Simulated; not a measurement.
Level of theory: DFT PBE, scalar-relativistic, plane waves, PAW. All cells share a 420 eV cutoff and Γ-centred k meshes spaced at most about 0.3 Å⁻¹ (about 0.25 or finer for metals, 2π included). No spin polarisation.

Each guess is relaxed in cell and atoms at zero pressure, on a coarse mesh first where it starts far from rest and then on a converged one. The steps can't lower the symmetry of the start, but it can rise. Energies are static (0 K, no zero-point motion).

Two unrelaxed guesses for Si₂TeS₃:

A.

```yaml
crystal:
  lattice:
    - [6.43307, 0.00000, 0.00000]
    - [-3.21654, 5.57120, 0.00000]
    - [0.00000, 0.00000, 3.43312]
  atoms:
    - { symbol: Si, position: [0.33333, 0.66667, 0.00000] }
    - { symbol: Si, position: [0.66667, 0.33333, 0.00000] }
    - { symbol: Te, position: [0.00000, 0.00000, 0.00000] }
    - { symbol: S, position: [0.50000, 0.00000, 0.50000] }
    - { symbol: S, position: [0.00000, 0.50000, 0.50000] }
    - { symbol: S, position: [0.50000, 0.50000, 0.50000] }
```

B.

```yaml
crystal:
  lattice:
    - [5.72339, 0.00000, 0.00000]
    - [-2.86169, 4.95660, 0.00000]
    - [0.00000, 0.00000, 4.65352]
  atoms:
    - { symbol: Si, position: [0.33333, 0.66667, 0.00000] }
    - { symbol: Si, position: [0.66667, 0.33333, 0.00000] }
    - { symbol: Te, position: [0.00000, 0.00000, 0.00000] }
    - { symbol: S, position: [0.50000, 0.00000, 0.50000] }
    - { symbol: S, position: [0.00000, 0.50000, 0.50000] }
    - { symbol: S, position: [0.50000, 0.50000, 0.50000] }
```

Question: Which guess leads to the lower structure, and by how much?

Answer: A ends lower, by 0.47 eV/atom. A: P6/mmm at 20.5 Å³/atom → P6/mmm at 18.7 Å³/atom; B: P6/mmm at 22.0 Å³/atom → P6/mmm at 19.1 Å³/atom. The shortest distance is 2.43 Å (Si–S) in the end of A and 2.60 Å (S–S) in the end of B. End of A. Conventional cell: a = 6.404 Å, c = 3.164 Å. Si is surrounded by 6 S at 2.43 Å; Te has 2 Te at 3.16 Å and 12 S at 3.57 Å; S is surrounded by 4 Si at 2.43 Å, 6 S at 3.16–3.20 Å and 4 Te at 3.57 Å. End of B. Conventional cell: a = 5.199 Å, c = 4.899 Å. Si has 6 S at 2.87 Å, 3 Si at 3.00 Å and 3 Te at 3.00 Å; Te is surrounded by 6 Si at 3.00 Å; S is surrounded by 4 S at 2.60 Å and 4 Si at 2.87 Å.

Ends held by symmetry can be saddle points. Even the lowest of the cells shown lies +0.19 eV/atom against the elements. Spin–orbit coupling, which can matter for Te, is left out. Some structure types and database cells were kept out of the candidates from the start, so a known form may be missing.
